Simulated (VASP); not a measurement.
VASP 6.6.1 run: CuCl

INCAR

```
PREC = Accurate
SIGMA = 0.02
GGA = PE
NBANDS = 16
LCHARG = .FALSE.
LWAVE = .FALSE.
EDIFF = 1E-7
NELM = 120
ISMEAR = -1
NSW = 0
LASPH = .FALSE.
NELECT = 17.98
ISIF = 2
ENCUT = 520
LREAL = .FALSE.
IBRION = -1
```

KPOINTS

```
KPOINTS created by Atomic Simulation Environment
0
Gamma
8 8 8
0 0 0
```

POSCAR

```
Cu Cl
 1.0000000000000000
     0.0133937809000000    2.6787561796000001    2.6787561796000001
     2.6787561796000001    0.0133937809000000    2.6787561796000001
     2.6921499605000001    2.6921499605000001    0.0000000000000000
 Cu  Cl
   1   1
Cartesian
 -0.0000000000000000 -0.0000000000000000  0.0086490049873686
  1.3460749802500003  1.3460749802500003  1.3307290848126314
```

The recommended PBE PAW datasets give the neutral cell 18 valence electrons.

Command

```
mpirun -np 1 vasp_std
```

Q: Predict the outcome of this run.

A: It converged. Results: pressure 1.3 GPa.

OSZICAR

```
N       E                     dE             d eps       ncg     rms          rms(c)
DAV:   1     0.113699349515E+03    0.11370E+03   -0.78312E+03  3072   0.128E+03
DAV:   2     0.239989896910E+01   -0.11130E+03   -0.10091E+03  3376   0.263E+02
DAV:   3    -0.642439077874E+01   -0.88243E+01   -0.86981E+01  3888   0.768E+01
DAV:   4    -0.664033541662E+01   -0.21594E+00   -0.21568E+00  3792   0.117E+01
DAV:   5    -0.664859109712E+01   -0.82557E-02   -0.82552E-02  4328   0.252E+00    0.556E+00
DAV:   6    -0.650949229135E+01    0.13910E+00   -0.16599E+00  3568   0.348E+01    0.331E+00
DAV:   7    -0.641690225447E+01    0.92590E-01   -0.50215E-01  3208   0.192E+01    0.193E+00
DAV:   8    -0.641514088644E+01    0.17614E-02   -0.15762E-02  4616   0.118E+00    0.702E-01
DAV:   9    -0.641479138901E+01    0.34950E-03   -0.35064E-03  4056   0.163E+00    0.633E-02
DAV:  10    -0.641482764538E+01   -0.36256E-04   -0.46234E-04  4960   0.405E-01    0.348E-02
DAV:  11    -0.641487754937E+01   -0.49904E-04   -0.10142E-04  4328   0.150E-01    0.184E-02
DAV:  12    -0.641487481933E+01    0.27300E-05   -0.69990E-06  4712   0.430E-02    0.991E-03
DAV:  13    -0.641487484349E+01   -0.24162E-07   -0.25253E-06  4728   0.290E-02    0.316E-03
DAV:  14    -0.641487491506E+01   -0.71568E-07   -0.16967E-07  3432   0.643E-03
   1 F= -.64148749E+01 E0= -.64145305E+01  d E =-.688925E-03
```

The cell is charged and sits in a uniform background.

On sound settings PBE gives a gap of 0.59 eV on its mesh and a pressure of 2.1 GPa for the intended cell.

Time and hardware: the VASP run behind this (2 atoms in its input) took 45 s of wall time on one MPI rank of Intel Xeon Platinum 8488C. The host was shared with other jobs.
